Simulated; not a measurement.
# Calculated field gradients at the nuclei for GeS2

The cell is a structure deposited in the COD whose atoms were relaxed with PBE, the cell held.

```cif
data_GeS2
_symmetry_space_group_name_H-M 'Fdd2'
_symmetry_Int_Tables_number 43
_cell_length_a 11.6600
_cell_length_b 22.3400
_cell_length_c 6.8600
_cell_angle_alpha 90.000
_cell_angle_beta 90.000
_cell_angle_gamma 90.000
loop_
_atom_site_label
_atom_site_type_symbol
_atom_site_symmetry_multiplicity
_atom_site_Wyckoff_symbol
_atom_site_fract_x
_atom_site_fract_y
_atom_site_fract_z
Ge1 Ge 8 a 0.0000 0.0000 0.9940
Ge3 Ge 16 b 0.6230 0.8611 0.5126
S7 S 16 b 0.5470 0.4246 0.7935
S11 S 16 b 0.6629 0.5186 0.1576
S15 S 16 b 0.5586 0.3718 0.3173
```

One atom of each set is listed; the run and its k-mesh use a cell of 18 atoms with edges of 11.68, 6.76, 12.60 Å.

Level of theory: DFT, LDA, plane waves and PAW, scalar-relativistic, 420 eV cutoff, Γ-centred 6×6×6 k-points, Fermi–Dirac smearing 0.02 eV.

Conventions: |V_zz| ≥ |V_yy| ≥ |V_xx|, η = (V_xx − V_yy)/V_zz, C_Q = eQV_zz/h.

73Ge: I = 9/2, Q = -196.0 mb; 33S: I = 3/2, Q = -69.40 mb. Nuclear quadrupole moments: year-2017 set (Pyykkö).

Problem. Which values are expected at the nuclei?

Solution. 

```csv
site,atoms,first shell,V_zz (10²¹ V/m²),η,C_Q (MHz)
Ge1,2,4 S at 2.24–2.25 Å,-2.21,0.03,10.5
Ge3,4,4 S at 2.23–2.25 Å,-1.51,0.28,7.15
S7,4,"2 Ge at 2.24–2.25 Å, angle 99°",-18.83,0.40,31.6
S11,4,"2 Ge at 2.23–2.25 Å, angle 100°",-20.2,0.42,33.9
S15,4,"2 Ge at 2.23 Å, angle 101°",-19.22,0.36,32.2
```

At S7, S11 and S15 V_zz stands upright on the plane of its two bonds (within 4°) in each case.

The largest force is 0.3 eV/Å, so the atoms aren't at the calculated equilibrium and relaxing them would move these values. The database positions were far from equilibrium, so the relaxed structure may not be the compound's real one.

Hardware: 4 threads of Intel Xeon Platinum 8488C (Sapphire Rapids) (x86_64; 16 cores open to the job, memory cap 8.0 GiB, no GPU), a shared host with a load of 0.6 a core. Wall time 51 s, CPU time 3.3 min, peak memory 2.2 GiB.
